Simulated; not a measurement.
All numbers below come from an electronic-structure code, DFT PBE, scalar-relativistic, plane waves, PAW. All cells share a 420 eV cutoff and Γ-centred k meshes spaced about 0.3 Å⁻¹ or finer (0.25 for metals, 2π included). No spin polarisation in the final relaxations.

Each of these unrelaxed guesses is relaxed in cell and atoms within its symmetry. A guess keeps its type if space group and coordination stay and the shape of the cell changes little (axis ratios within about 15 %, angles within 6°); the volume may change.

1. Sc2AlN2

```
CELL_PARAMETERS angstrom
3.97526 0.00000 0.00000
-1.98763 3.44268 0.00000
0.00000 0.00000 6.24377
ATOMIC_POSITIONS crystal
Sc 0.33333 0.66667 0.50661
Sc 0.00000 0.00000 0.15528
Al 0.33333 0.66667 0.17751
N 0.00000 0.00000 0.47338
N 0.66667 0.33333 0.71975
```

2. HfZr2Se4

```
CELL_PARAMETERS angstrom
4.04097 -5.60150 0.00000
4.04097 5.60150 0.00000
0.00000 0.00000 3.82633
ATOMIC_POSITIONS crystal
Zr 0.50000 0.00000 0.50000
Zr 0.00000 0.50000 0.50000
Hf 0.00000 0.00000 0.00000
Se 0.22910 0.77090 0.00000
Se 0.77090 0.22910 0.00000
Se 0.21733 0.21733 0.50000
Se 0.78267 0.78267 0.50000
```

3. TaTi4

```
CELL_PARAMETERS angstrom
-2.63701 2.63701 2.77377
2.63701 -2.63701 2.77377
2.63701 2.63701 -2.77377
ATOMIC_POSITIONS crystal
Ti 0.00000 0.70856 0.70856
Ti 0.00000 0.29144 0.29144
Ti 0.70856 0.00000 0.70856
Ti 0.29144 0.00000 0.29144
Ta 0.50000 0.50000 0.00000
```

4. Si2BiTe5

```
CELL_PARAMETERS angstrom
5.82015 0.00000 0.00000
0.00000 5.82015 0.00000
0.00000 0.00000 8.36107
ATOMIC_POSITIONS crystal
Si 0.00000 0.00000 0.01256
Si 0.00000 0.00000 0.78567
Bi 0.50000 0.50000 0.68007
Te 0.50000 0.00000 0.36754
Te 0.00000 0.50000 0.36754
Te 0.50000 0.00000 0.09253
Te 0.00000 0.50000 0.09253
Te 0.00000 0.00000 0.54965
```

Question: Which keep their type?

Answer: Guess 2 keeps its type.

| guess | kept | start group | end group | V start (Å³/atom) | V end | b/a and c/a, end over start | nearest neighbours start | nearest neighbours end |
| --- | --- | --- | --- | --- | --- | --- | --- | --- |
| 1 | no | P3m1 | P3m1 | 17.1 | 12.7 | 1.00, 1.55 | Al 4, N 1/6, Sc 1/4 | Al 3, N 3/6, Sc 3/6 |
| 2 | yes | Cmmm | Cmmm | 24.7 | 22.4 | 0.99, 1.03 | Hf 6, Se 4/5, Zr 6 | Hf 6, Se 4/5, Zr 6 |
| 3 | no | I4/mmm | I4/mmm | 15.4 | 17.5 | 1.00, 0.64 | Ta 16, Ti 3 | Ta 8, Ti 9 |
| 4 | no | P4mm | P4mm | 35.4 | 29.4 | 1.00, 1.06 | Bi 12, Si 1/2, Te 1 | Bi 8, Si 1, Te 2 |

Neighbours count within 15 % of an atom's shortest distance; end groups are read at 0.02 Å (0.05 Å in metals).

These runs have no spin–orbit coupling, which can matter for Bi, Hf, Ta and Te. In Si2BiTe5 P4mm an odd number of electrons in the primitive cell allows no gap without spin; a larger cell or a magnetic state could open one. A magnetic state wasn't ruled out in cells without spin, among them Si2BiTe5 P4mm. Cells relaxed within their symmetry can be saddle points.

In counts of neighbours, a slash parts the counts of unlike sites.

Timing: 8 of the runs behind this (inputs of 5 to 8 atoms; 2 unconverged or failed) lasted 38 s to 7.5 min of wall time each (median 76 s), on one thread of Intel Xeon at 2.5 GHz (Skylake/Cascade Lake) or Intel Xeon at 2.7 GHz. Launch command: `dft run input.yaml --threads 1 --pin off --max-ram 2560MiB --backend cpu --events-out ev --progress --plain --runs-dir out`. The hosts were shared with other jobs. The program was a development build.
